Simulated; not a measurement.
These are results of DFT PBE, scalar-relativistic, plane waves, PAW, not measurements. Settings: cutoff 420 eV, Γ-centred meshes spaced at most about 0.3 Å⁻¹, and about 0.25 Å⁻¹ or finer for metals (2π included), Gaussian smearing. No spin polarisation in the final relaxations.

Temperature and zero-point effects are left out. All come from trial cells, and lower structures may exist.

**Question.** Order these relaxed structures of CdSe3S by energy, lowest first, with the energy over the lowest of them.
A.

```
CELL_PARAMETERS angstrom
4.22693 0.00000 0.00000
0.00000 4.22693 0.00000
0.00000 0.00000 8.56406
ATOMIC_POSITIONS crystal
Cd 0.00000 0.00000 0.08477
Se 0.50000 0.50000 0.08411
Se 0.00000 0.50000 0.49137
Se 0.50000 0.00000 0.49137
S 0.50000 0.50000 0.61627
```

B.

```
CELL_PARAMETERS angstrom
4.89904 0.00000 0.00000
0.00000 4.89904 0.00000
0.00000 0.00000 4.89904
ATOMIC_POSITIONS crystal
Cd 0.00000 0.00000 0.00000
Se 0.00000 0.50000 0.50000
Se 0.50000 0.50000 0.00000
Se 0.50000 0.00000 0.50000
S 0.50000 0.50000 0.50000
```

C.

```
CELL_PARAMETERS angstrom
4.93402 0.00000 0.00000
0.00000 4.93402 0.00000
0.00000 0.00000 5.83025
ATOMIC_POSITIONS crystal
Cd 0.00000 0.00000 0.56785
Se 0.00000 0.50000 0.32082
Se 0.00000 0.00000 0.00935
Se 0.50000 0.00000 0.32082
S 0.50000 0.50000 0.21967
```

**Answer.** C (0 meV/atom), A (87 meV/atom), B (171 meV/atom). Forms: C P4mm; A P4mm; B antiperovskite type, Pm-3m. Counting Cd or Se atoms around S (for each partner element, those within 1.25 times its shortest distance or 1.15 times the sum of covalent radii, where it is the nearest in units of that sum or under 1.3): C has S 4; A has S 4; B has S 6. Even the lowest lies +0.23 eV/atom against the elements.

No dispersion correction is applied, so the spacing and binding between layers, chains or molecules are poorly described (P4mm at 30.6 Å³/atom), and this can change margins and order among such cells. A magnetic state wasn't ruled out in cells without spin, among them P4mm at 28.4 Å³/atom, P4mm at 30.6 Å³/atom, Pm-3m. Cells relaxed within their symmetry can be saddle points. Some types were kept out of the candidates beforehand, so the set may lack a known form.

Run times: 3 of the runs behind this (PBE cell relaxation; inputs of 5 atoms) took 40 s to 4.4 min of wall time each, on one thread of Intel Xeon Platinum 8259CL (Skylake/Cascade Lake). Launch command: `dft run input.yaml --threads 1 --pin off --max-ram 2560MiB --backend cpu --events-out ev --progress --plain --runs-dir out`. The hosts were shared, so the times are rough. The program was a development build.
